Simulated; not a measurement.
# Ba₃Br: from a trial structure to a relaxed crystal

Computed with DFT PBE, scalar-relativistic, plane waves, PAW. Cutoff 420 eV, Γ-centred k mesh, Gaussian smearing, no spin polarisation in the final step.

The start puts Ba₃Br on the A15 structure type (Pm-3n, No. 223), with Br in place of Si, Ba in place of Cr, at a guessed volume.

```
Ba Br
1.0
     6.66176    0.00000    0.00000
     0.00000    6.66176    0.00000
     0.00000    0.00000    6.66176
Ba Br
6 2
Cartesian
  0.0000 3.3309 1.6654
  0.0000 3.3309 4.9963
  1.6654 0.0000 3.3309
  4.9963 0.0000 3.3309
  3.3309 4.9963 0.0000
  3.3309 1.6654 0.0000
  0.0000 0.0000 0.0000
  3.3309 3.3309 3.3309
```

Cell and atoms relax at zero pressure; the relaxation can't lower the symmetry of the start. After a coarse first stage the cell is made exact in the group found at 0.06 Å.

Formation energies are uncorrected and refer to the elements' standard structures at the same level.

Question: Describe the relaxed structure.

Answer: It keeps Pm-3n (No. 223). The result has the A15 structure. Conventional cell: a = 7.534 Å. Around Ba lie 2 Ba at 3.77 Å, 4 Br at 4.21 Å and 8 Ba at 4.61 Å; Br has 12 Ba at 4.21 Å.

```xyz
8
Lattice="7.5338 0.0000 0.0000 0.0000 7.5338 0.0000 0.0000 0.0000 7.5338" Properties=species:S:1:pos:R:3 pbc="T T T"
Ba    0.0000    3.7669    1.8834
Ba    0.0000    3.7669    5.6503
Ba    1.8834    0.0000    3.7669
Ba    5.6503    0.0000    3.7669
Ba    3.7669    5.6503    0.0000
Ba    3.7669    1.8834    0.0000
Br    0.0000    0.0000    0.0000
Br    3.7669    3.7669    3.7669
```

Question: What are its volume, energy, density and gap?

Answer: The volume per atom is 53.45 Å³ and the density is 3.82 g/cm³. The energy over the elements is -0.36 eV/atom. The gap on the 6×6×6 mesh is 0 eV (a metal).

The final run used a 6×6×6 mesh on its 8-atom cell and 0.10 eV smearing. For metals, differences of a few meV/atom aren't resolved. Symmetry constrained the relaxation, so the result can be a saddle point. The steps took roughly 120 core-seconds in all.

Cost: 3 runs of about 1.9 core-minutes in all, on Intel Xeon 6975P-C (Granite Rapids) (shared hosts).